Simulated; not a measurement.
Input

```yaml
crystal:
  lattice:
    - [-2.0652312407, 1.916048795, 1.3620836679]
    - [1.916048795, -2.0652312407, 1.3620836679]
    - [2.6166273681, 2.6166273681, -1.6353115904]
  atoms:
    - { symbol: Cr, position: [0.9874097015, 0.0125902985, 1.0], spin: 3.025 }
    - { symbol: Cr, position: [0.7625902985, 0.2374097015, 0.5], spin: -3.025 }
hamiltonian:
  xc: r2scan
  pseudopotentials:
    kind: paw
    paw:
      Cr: "pseudopotentials/Cr.paw"
basis:
  ecutwfc: 500
  fft_grid_basis: typed
kpoints:
  mp_grid: { grid: [15, 15, 10], shift: [0, 0, 0] }
magnetization:
  spin_polarized: true
scf:
  occupations: { method: fermi_dirac, width: 0.05 }
  lower_state_search: "off"
output:
  stress: true
  write_density: true
  write_potential: true
  elf: true
  volumetric_format: npy
```

Terminal output

```
Engine: dft, x86_64-unknown-linux-gnu
Pseudopotentials: kind: paw
Pseudopotential: Cr, paw, valence charge 14, recommended cutoff 500 eV (meta_gga) 
Functional definition: r2SCAN
  parameter k0 = 0.174
  parameter k1 = 0.065
  parameter a1 = 4.9479
  exchange = r2scan_x(k0 = k0, k1 = k1, a1 = a1)
  correlation = r2scan_c
Crystal: 2 atoms, lattice volume = 27.408 Å³
Basis set: ecut = 500 eV, 691 PW (Γ), exchange–correlation on 96×96×120 points (64 copies of the dense FFT grid, shifted against one another)
Bands: 22, of which v1, the nominal top of the filled ones, is band 14 counted from 1 (13 counted from 0)
Symmetry: 2 space group operations
Space group: C2 (ITA 5), of the structure as read, at distance tolerance 3.0e-5 Å
Magnetic group: BNS 15.88 (UNI 95), of the structure as read, at distance tolerance 3.0e-5 Å
k-points: 608 of 2250 (time reversal used)
Non-local potential: Cr, projectors of the file, l = 0: 3, l = 1: 2, l = 2: 3, l = 3: 1
PAW form: soft (Blöchl's): semilocal exchange-correlation on the pseudo side does not see the compensation charge
PAW frozen core: Cr, regenerated for the run's functional (the file was generated under x = pbe(κ = 0.804, μ = 0.2195149727645171), c = pbe(β = 0.06672455060314922))
PAW one-centre angular grid: Cr, 590 points (default); XC on 160 Gauss nodes
Initial density: superposition of atomic densities (chi_scale 0.1, normalization cell)
Starting moments: Σ|m| = 6.05 μB on 2 of 2 sites
Starting magnetic order: antiferromagnet; an inversion exchanges its spin sublattices: spin-degenerate at every k-point
Initial wavefunctions: pseudopotential atomic-orbital guess
Functional: x = r2scan, c = r2scan; τ floored in thin density (d = 2e-4 eV/Å³)
SCF iter   1: F=-6760.385039 eV  HF=-6765.520019 eV  |F-HF|=5.13e0  |Δ(HF+E_count)|=         —  Δρ=9.19e-2 (↑9.19e-2 ↓9.19e-2)  dr2=6.84e0  dr2_τ=3.49e-2  dr2_m=3.32e-1  M=0.000 μB ∫|m|=4.519 μB  β_m=0.30  ethr=3.10e-3  ⟨swp⟩=4.1  Hψ=99308  notcnv=0
SCF iter   2: F=-6763.418957 eV  HF=-6764.084628 eV  |F-HF|=6.66e-1  |Δ(HF+E_count)|=    1.44e0  Δρ=3.88e-2 (↑3.88e-2 ↓3.88e-2)  dr2=1.54e0  dr2_τ=1.60e-2  dr2_m=9.78e-3  M=0.000 μB ∫|m|=5.129 μB  β_m=0.30  ethr=3.10e-3  ⟨swp⟩=2.6  Hψ=63117  notcnv=0  defer=2358
Mixer restart at iter 2: flushing history
spin-set hold released at iteration 2 (the charge has settled, or the pull on large starting moments outlasts its swing): the magnetisation degrees of freedom join the quasi-Newton model from the next iteration; the mixer history was flushed
SCF iter   3: F=-6764.041369 eV  HF=-6764.000641 eV  |F-HF|=4.07e-2  |Δ(HF+E_count)|=   8.40e-2  Δρ=2.10e-2 (↑2.10e-2 ↓2.10e-2)  dr2=1.33e-1  dr2_τ=5.58e-3  dr2_m=6.19e-2  M=-0.000 μB ∫|m|=5.457 μB  β_m=0.30  ethr=3.10e-3  ⟨swp⟩=2.4  Hψ=51638  notcnv=0  defer=2370  κ⁻¹=1.0e0(r=1)
SCF iter   4: F=-6764.071780 eV  HF=-6764.042531 eV  |F-HF|=2.92e-2  |Δ(HF+E_count)|=   4.19e-2  Δρ=1.81e-2 (↑1.81e-2 ↓1.81e-2)  dr2=3.72e-2  dr2_τ=2.59e-3  dr2_m=6.19e-2  M=0.000 μB ∫|m|=5.576 μB  β_m=0.30  ethr=4.76e-4  ⟨swp⟩=2.1  Hψ=41111  notcnv=0  defer=2362  κ⁻¹=1.1e-2(r=2)
SCF iter   5: F=-6764.101623 eV  HF=-6764.095157 eV  |F-HF|=6.47e-3  |Δ(HF+E_count)|=   5.26e-2  Δρ=1.00e-2 (↑9.98e-3 ↓1.00e-2)  dr2=5.66e-3  dr2_τ=5.45e-4  dr2_m=2.38e-2  M=-0.000 μB ∫|m|=5.828 μB  β_m=0.30  ethr=1.33e-4  ⟨swp⟩=2.2  Hψ=53914  notcnv=0  defer=2362  κ⁻¹=1.3e-3(r=3)
Error: SIGTERM received: cancelled by the caller after 5 completed SCF iterations
```

The calculation hadn't finished when its time ran out.

The r2SCAN equation of state behind this (2 atoms in its input) was stopped at its time limit after 99 s of wall time on one thread of Intel Xeon Platinum 8259CL (Skylake/Cascade Lake). Command: `dft run input.yaml --threads 1 --pin off --max-ram 3584MiB --backend cpu --events-out ev --progress --plain --runs-dir out`. The host was shared with other jobs. The program was a development build.
